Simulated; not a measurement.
This guess for MgZn5S6 is about to be relaxed.

```yaml
crystal:
  lattice:
    - [3.79531, 0.00000, 0.00000]
    - [-1.89765, 3.28683, 0.00000]
    - [0.00000, 0.00000, 18.59312]
  atoms:
    - { symbol: Mg, position: [0.00000, 0.00000, 0.00000] }
    - { symbol: Zn, position: [0.66667, 0.33333, 0.66667] }
    - { symbol: Zn, position: [0.00000, 0.00000, 0.50000] }
    - { symbol: Zn, position: [0.33333, 0.66667, 0.33333] }
    - { symbol: Zn, position: [0.66667, 0.33333, 0.16667] }
    - { symbol: Zn, position: [0.33333, 0.66667, 0.83333] }
    - { symbol: S, position: [0.33333, 0.66667, 0.58333] }
    - { symbol: S, position: [0.66667, 0.33333, 0.41667] }
    - { symbol: S, position: [0.00000, 0.00000, 0.25000] }
    - { symbol: S, position: [0.33333, 0.66667, 0.08333] }
    - { symbol: S, position: [0.66667, 0.33333, 0.91667] }
    - { symbol: S, position: [0.00000, 0.00000, 0.75000] }
```

The calculation used an electronic-structure code, DFT PBE, scalar-relativistic, plane waves, PAW. Cutoff 420 eV, Gaussian smearing, Γ-centred meshes. Cell and atoms relax first on a coarse mesh and then on a converged one. In between, the cell is made exact in the group found at 0.06 Å. The steps can't lower the symmetry of their start. No spin polarisation.

A guess keeps its type if space group and coordination stay and the shape of the cell changes little (axis ratios within about 15 %, angles within 6°); the volume may change.

Question: Does it keep its structure type, or change into something else?

Answer: It keeps its type. The symmetry stays P-3m1 (No. 164). The volume per atom shrinks by 12.9 %, from 19.3 to 16.8 Å³. The shortest distance goes from 2.68 Å (Mg–S and Zn–S) to 2.55 Å (Zn–S). The ratio c/a of the conventional cell changes by a factor of 1.00. Counting neighbours within 15 % of an atom's shortest distance, the start has Mg 6, S 6, Zn 6 and the end Mg 6, S 6, Zn 6.

Formation energies are uncorrected and refer to the elements' standard structures at the same level.

Question: At what energy does it end?

Answer: −0.653 eV/atom.

The last run used a 12×12×2 mesh (in the run's order of axes) for its 12-atom cell and Gaussian smearing of 0.01 eV. The reference form of S is held partly by dispersion forces, which this level lacks. Symmetry constrained the relaxation, so the result can be a saddle point. Another cell of MgZn5S6 relaxed alike, in P31m, lies 264 meV/atom lower, so this cell isn't the stable form at this level.

Wall times with 12 atoms in the input, where recorded: PBE single point, 16 s; PBE cell relaxation (3 runs), 79 s to 4.8 min each. They ran on one thread of Intel Xeon at 2.5 GHz (Skylake/Cascade Lake). Launch command: `dft run input.yaml --threads 1 --pin off --max-ram 2560MiB --backend cpu --events-out ev --progress --plain --runs-dir out`. Each time covers all that its run computed. The hosts were shared, so the times are rough. The program was a development build.
